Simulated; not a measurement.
# AlGa5P6: the cost of one run

Method: DFT PBE, scalar-relativistic, plane waves, PAW.

1 further run of the same task is left out (it didn't finish). Runs told in other sessions of the task aren't counted.

## 1. The structure to begin with

The structure is trigonal, space group P31m (No. 157). Conventional cell: a = 6.726 Å, b = 6.726 Å, c = 6.394 Å, α = 90.00°, β = 90.00°, γ = 120.00°. Al (site symmetry 3m) has 4 P at 2.38 to 2.39 Å in its first shell of neighbours. Ga (site symmetry 3) has 4 P at 2.38 to 2.39 Å in its first shell of neighbours. Ga (site symmetry m) has 4 P at 2.38 to 2.39 Å in its first shell of neighbours. P (site symmetry 3) has 4 Ga at 2.38 to 2.39 Å in its first shell of neighbours. P (site symmetry 3m) is surrounded by 3 Ga at 2.38 Å and 1 Al at 2.39 Å. P (site symmetry m) is surrounded by 1 Al at 2.38 Å and 3 Ga at 2.38 to 2.39 Å.

As a file:

```cif
data_structure
_symmetry_space_group_name_H-M 'P 1'
_symmetry_Int_Tables_number 1
_cell_length_a 6.7256
_cell_length_b 6.7256
_cell_length_c 6.3939
_cell_angle_alpha 90.000
_cell_angle_beta 90.000
_cell_angle_gamma 120.000
_cell_volume 250.47
loop_
_atom_site_label
_atom_site_type_symbol
_atom_site_fract_x
_atom_site_fract_y
_atom_site_fract_z
_atom_site_occupancy
Al1 Al 0.00000 0.00000 0.49922 1
Ga1 Ga 0.33333 0.66667 0.49996 1
Ga2 Ga 0.66667 0.33333 0.49996 1
Ga3 Ga 0.00000 0.66664 0.00014 1
Ga4 Ga 0.66664 0.00000 0.00014 1
Ga5 Ga 0.33336 0.33336 0.00014 1
P1 P 0.33333 0.66667 0.87426 1
P2 P 0.00000 0.00000 0.87301 1
P3 P 0.66667 0.33333 0.87426 1
P4 P 0.00000 0.66697 0.37430 1
P5 P 0.66697 0.00000 0.37430 1
P6 P 0.33303 0.33303 0.37430 1
```

The start is the relaxed end of an invented cell (made as: elements ordered on the sites of the GaP type, Al/Ga on Ga (P31m, No. 157)), taken up again for a closer look.

## 2. Probe: one point on a coarse mesh

The input, input.yaml:

```yaml
crystal:
  lattice:
    - [6.725619, 0.0, 0.0]
    - [-3.3628095, 5.8245569, 0.0]
    - [0.0, 0.0, 6.393933]
  atoms:
    - { symbol: Al, position: [0.0, 0.0, 0.499217] }
    - { symbol: Ga, position: [0.3333333, 0.6666667, 0.499959] }
    - { symbol: Ga, position: [0.6666667, 0.3333333, 0.499959] }
    - { symbol: Ga, position: [0.0, 0.666639, 0.000144] }
    - { symbol: Ga, position: [0.666639, 0.0, 0.000144] }
    - { symbol: Ga, position: [0.333361, 0.333361, 0.000144] }
    - { symbol: P, position: [0.3333333, 0.6666667, 0.874255] }
    - { symbol: P, position: [0.0, 0.0, 0.873011] }
    - { symbol: P, position: [0.6666667, 0.3333333, 0.874255] }
    - { symbol: P, position: [0.0, 0.666967, 0.374304] }
    - { symbol: P, position: [0.666967, 0.0, 0.374304] }
    - { symbol: P, position: [0.333033, 0.333033, 0.374304] }
basis:
  ecutwfc: 420
kpoints:
  mp_grid: { grid: [3, 3, 4] }
hamiltonian:
  xc: pbe
scf:
  occupations: { method: gaussian, width: 0.1 }
  lower_state_search: "off"
output:
  forces: true
  stress: true
  eigenvalues: true
```

On the command line:

```sh
$ dft run input.yaml --threads 4 --pin off --max-ram 8192MiB --backend cpu --events-out ev --progress --plain --runs-dir out
```

What time and memory should one allow on 4 threads of AMD EPYC 7R43 (Zen 3), shared host?

About 4.3 s, with a peak of 0.69 GiB.
